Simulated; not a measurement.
Level of theory: DFT PBE, scalar-relativistic, plane waves, PAW. Settings: cutoff 420 eV, Γ-centred meshes spaced at most about 0.3 Å⁻¹, and about 0.25 Å⁻¹ or finer for metals (2π included), Gaussian smearing. No spin polarisation in the final relaxations.

Temperature and zero-point effects are left out.

Compare these two cells of BiSb3O2, each relaxed at this level.

A.

```yaml
crystal:
  lattice:
    - [3.12920, 0.00000, 0.00000]
    - [0.00000, 3.12920, 0.00000]
    - [0.00000, 0.00000, 12.47948]
  atoms:
    - { symbol: Sb, position: [0.00000, 0.00000, 0.71630] }
    - { symbol: Sb, position: [0.00000, 0.00000, 0.28370] }
    - { symbol: Sb, position: [0.50000, 0.50000, 0.50000] }
    - { symbol: Bi, position: [0.00000, 0.00000, 0.00000] }
    - { symbol: O, position: [0.50000, 0.50000, 0.89435] }
    - { symbol: O, position: [0.50000, 0.50000, 0.10565] }
```

B.

```yaml
crystal:
  lattice:
    - [6.48022, 0.00000, 0.00000]
    - [-3.24011, 5.61203, 0.00000]
    - [0.00000, 0.00000, 3.60395]
  atoms:
    - { symbol: Sb, position: [0.50000, 0.00000, 0.00000] }
    - { symbol: Sb, position: [0.00000, 0.50000, 0.00000] }
    - { symbol: Sb, position: [0.50000, 0.50000, 0.00000] }
    - { symbol: Bi, position: [0.00000, 0.00000, 0.50000] }
    - { symbol: O, position: [0.66667, 0.33333, 0.37912] }
    - { symbol: O, position: [0.33333, 0.66667, 0.62088] }
```

Task: Which form is favoured at zero pressure, and by what margin per atom?

Result: They are level within the accuracy (2 meV/atom apart, with A the lower in these runs). A has space group P4/mmm (No. 123), 20.4 Å³/atom and no gap on its mesh; B has space group P-3m1 (No. 164), 21.8 Å³/atom and no gap. The shortest distance is 2.58 Å (Bi–O) in A and 2.32 Å (Sb–O) in B. In A, around Sb on a site of symmetry 4mm lie 4 Sb at 3.13 Å, 4 O at 3.14 Å, 4 Sb at 3.49 Å and 1 Bi at 3.54 Å; Bi has 8 O at 2.58 Å, 4 Bi at 3.13 Å and 2 Sb at 3.54 Å; O is surrounded by 4 Bi at 2.58 Å, 1 O at 2.64 Å, 4 O at 3.13 Å and 4 Sb at 3.14 Å; 1 more site not described. In B, Sb has 2 O at 2.32 Å, 2 O at 2.92 Å, 4 Sb at 3.24 Å, 2 Sb at 3.60 Å and 4 Bi at 3.71 Å; Bi has 2 Bi at 3.60 Å, 12 Sb at 3.71 Å and 6 O at 3.77 Å; O has 3 Sb at 2.32 Å, 3 Sb at 2.92 Å, 2 O at 3.60 Å and 3 Bi at 3.77 Å. Both come from invented guesses. A third cell relaxed alike, in P6/mmm, lies 279 meV/atom below the lower of the two.

For metals, differences of a few meV/atom aren't resolved. Spin–orbit coupling, which can matter for Bi and Sb, is left out. Cells relaxed within their symmetry can be saddle points.

Run times: 3 of the runs behind this (PBE cell relaxation; inputs of 6 atoms) needed 1.7 to 4.1 min of wall time each, on one thread of Intel Xeon Platinum 8488C (Sapphire Rapids). Launch command: `dft run input.yaml --threads 1 --pin off --max-ram 2560MiB --backend cpu --events-out ev --progress --plain --runs-dir out`. The hosts were shared with other jobs. The program was a development build.
